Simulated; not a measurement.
The calculation used DFT PBE, scalar-relativistic, plane waves, PAW. All cells share a 420 eV cutoff and Γ-centred k meshes spaced about 0.3 Å⁻¹ or finer (0.25 for metals, 2π included). No spin polarisation.

All energies are static (0 K, no zero-point motion).

Two forms of BiP3S2 were relaxed alike.

A.

```
Bi P S
1.0
     9.36841    0.00000    0.00000
     0.00000    3.68289    0.00000
    -0.05719    0.00000   10.85553
Bi P S
2 6 4
Direct
  0.93581 0.25000 0.82228
  0.06419 0.75000 0.17772
  0.56027 0.25000 0.78969
  0.43506 0.75000 0.70351
  0.08826 0.75000 0.70444
  0.43973 0.75000 0.21031
  0.91173 0.25000 0.29556
  0.56494 0.25000 0.29649
  0.73104 0.25000 0.66261
  0.26325 0.75000 0.83347
  0.26896 0.75000 0.33739
  0.73675 0.25000 0.16653
```

B.

```
Bi P S
1.0
     4.98969    0.00000    0.00000
     0.00000    3.68106    0.00000
    -0.22928    0.00000    9.38617
Bi P S
1 3 2
Direct
  0.02130 0.00000 0.99790
  0.11023 0.00000 0.37863
  0.30478 0.50000 0.50231
  0.29013 0.50000 0.85388
  0.37409 0.00000 0.20448
  0.02247 0.50000 0.67080
```

Problem. Which form is favoured at zero pressure, and by what margin per atom?

Solution. B is lower, by 7 meV/atom. A has space group P2_1/m (No. 11), 31.2 Å³/atom and no gap on its mesh; B has space group Pm (No. 6), 28.7 Å³/atom and no gap. A and B both hold P–P chains. Even the lower one lies +0.04 eV/atom against the reference forms of the elements (uncorrected), so neither is stable at this level. In A, Bi is surrounded by 1 S at 2.58 Å and 2 P at 2.66 Å; P on its first site has 1 S at 2.12 Å and 2 P at 2.37 Å; S on its first site is surrounded by 1 P at 2.12 Å and 1 Bi at 2.58 Å; 3 more sites not described. In B, around Bi lie 1 S at 2.59 Å and 2 P at 2.67 Å; P on its first site has 1 S at 2.12 Å and 2 P at 2.37 Å; S on its first site is surrounded by 1 P at 2.12 Å and 1 Bi at 2.59 Å; 3 more sites not described. Both come from trial cells of a structure search.

No dispersion correction is applied, so the spacing and binding between layers, chains or molecules are poorly described (P2_1/m, Pm), and this can change margins and order among such cells. Spin–orbit coupling, which can matter for Bi, is left out. The zero gap of P2_1/m, Pm may come from the functional, which often closes small gaps, or the cell may be a true semimetal. With atoms moved at random, A (by 6 meV/atom) fell into a lower structure. B had no clear such test and can be a saddle point.

Time and hardware: of two of the runs behind this (PBE cell relaxation; inputs of 6 to 12 atoms), the shorter took 38 s of wall time and the longer 86 s, on one thread of Intel Xeon 6975P-C (Granite Rapids). Launch command: `dft run input.yaml --threads 1 --pin off --max-ram 2560MiB --backend cpu --events-out ev --progress --plain --runs-dir out`. The hosts were shared, and the program was a development build.
